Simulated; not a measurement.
RbCdCl3 in the cubic perovskite structure, relaxed with r2SCAN in a PAW code. It is cubic, Pm-3m (No. 221); a = 5.212 Å in the conventional setting, 28.32 Å³ an atom. Rb is surrounded by 12 Cl at 3.69 Å; Cd is surrounded by 6 Cl at 2.61 Å; Cl is surrounded by 2 Cd at 2.61 Å and 4 Rb at 3.69 Å.

The axes x, y and z are those of this cell:
```xyz
5
Lattice="5.2124 0.0000 0.0000 0.0000 5.2124 0.0000 0.0000 0.0000 5.2124" Properties=species:S:1:pos:R:3 pbc="T T T"
Rb    0.0000    0.0000    0.0000
Cd    2.6062    2.6062    2.6062
Cl    2.6062    2.6062    0.0000
Cl    2.6062    0.0000    2.6062
Cl    0.0000    2.6062    2.6062
```

Unstrained: PBE gives an indirect gap of 1.839 eV, from R to Γ; the least direct gap is 2.502 eV at Γ. The r2SCAN gap is indirect, 2.541 eV (R to Γ), below the direct gap of 3.215 eV at Γ. The HSE06 gap is indirect, 3.197 eV (R to Γ), below the direct gap of 3.941 eV at Γ. Meshes: PBE 6×6×6, r2SCAN 6×6×6, HSE06 4×4×4. Strains are changes of length per length, and xy shears are angles. After each strain the atoms were relaxed again with r2SCAN within the symmetry that the strain leaves, so tilts or polar shifts that break it weren't tested; points keep the names that they have in the unstrained zone. Spin-unpolarised throughout. Whether this structure exists isn't addressed.

Q: Apply xy shear, engineering strain (angle) +4.0 %. How far does the gap move, against the unstrained cell?

A: PBE: the gap goes from 1.839 to 1.812 eV (-0.027 eV). r2SCAN: the gap goes from 2.541 to 2.512 eV (-0.029 eV). HSE06: the gap goes from 3.197 to 3.172 eV (-0.025 eV). The r2SCAN energy rises by 1.8 meV an atom.

Q: Estimate what uniaxial +5.0 % along x, other directions held does to the gap.

A: PBE: the gap goes from 1.839 to 1.683 eV (-0.156 eV). r2SCAN: the gap goes from 2.541 to 2.373 eV (-0.168 eV). HSE06: the gap goes from 3.197 to 3.017 eV (-0.180 eV). The r2SCAN energy rises by 11.9 meV an atom.

Q: Apply uniaxial +1.5 % along z, other directions held. How far does the gap move, against the unstrained cell?

A: PBE: the gap goes from 1.839 to 1.787 eV (-0.052 eV). r2SCAN: the gap goes from 2.541 to 2.486 eV (-0.055 eV). HSE06: the gap goes from 3.197 to 3.137 eV (-0.060 eV). The r2SCAN energy rises by 1.2 meV an atom.

Q: One strain changed the r2SCAN stress by xx +2.13, yy +2.13, zz -0.01 GPa (compression positive) and the gap by -0.037 eV (PBE), -0.037 eV (r2SCAN), -0.030 eV (HSE06). Which kind of strain was it, and roughly how large?

A: Epitaxial -2.5 % in the xy plane, free normal strain +1.73 %. The pattern of the stress gives the kind; the size needs the stiffness, so it is an estimate.

Spin-orbit coupling is left out.

The meshes of the hybrids are coarse, so their gaps aren't converged to the digits shown.

Wall times with 5 atoms in the input: PBE single point (5 runs), 8.1 to 19 s each; r2SCAN single point (5 runs), 19 to 35 s each; HSE06 single point (5 runs), 3.3 to 6.1 min each. They ran on 4 threads of Intel Xeon at 2.5 GHz (Skylake/Cascade Lake). Launch command: `dft run input.yaml --threads 4 --pin off --max-ram 4608MiB --backend cpu --events-out ev --progress --plain --runs-dir out`. This isn't a like-for-like benchmark. The hosts were shared, so the times are rough. The program was a development build.
